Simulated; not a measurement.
SiGe as one 4-atom ordering (R-3m) on the diamond lattice (r2SCAN geometry), in the program:

```
Si Ge
1.0
     1.96272    1.13318    6.41060
    -1.96272    1.13318    6.41060
     0.00000   -2.26635    6.41060
Si Ge
2 2
Direct
  0.18612 0.18612 0.18612
  0.81388 0.81388 0.81388
  0.68898 0.68898 0.68898
  0.31102 0.31102 0.31102
```

G0W0@PBE with 591 empty bands, a screening cutoff of 210 eV and a 4×4×4 mesh (PAW, contour deformation) gives 1.020 eV over the mesh points, from a PBE gap of 0.503 eV; it sums over 609 bands with 609 plane waves in the screening and a wave cutoff of 420 eV. G0W0 values are finite-basis, finite-mesh values. These are computed values for a spin-unpolarised cell that may be hypothetical; none is a measurement.

Question: Estimate the gap with empty bands 138, screening cutoff 80 eV.

Answer: 0.875 eV (-0.145 eV), from a Kohn-Sham gap of 0.503 eV.

Question: Estimate the gap with mesh 6×6×6, empty bands 138, screening cutoff 80 eV.

Answer: 0.867 eV (-0.153 eV), from a Kohn-Sham gap of 0.508 eV.

Question: Estimate the gap with starting point HSE06, empty bands 321, screening cutoff 140 eV.

Answer: 1.232 eV (+0.212 eV), from a Kohn-Sham gap of 1.139 eV.

Spin-orbit coupling is left out.

Timing: 4 timed runs behind this (inputs of 4 atoms) took 66 s to 17 min of wall time each, on 2 threads of Arm Neoverse V1. Launch command: `dft run input.yaml --threads 2 --pin off --max-ram 3686MiB --backend cpu --events-out ev --progress --plain --runs-dir out`. The hosts were shared, so the times are rough. The program was a development build.
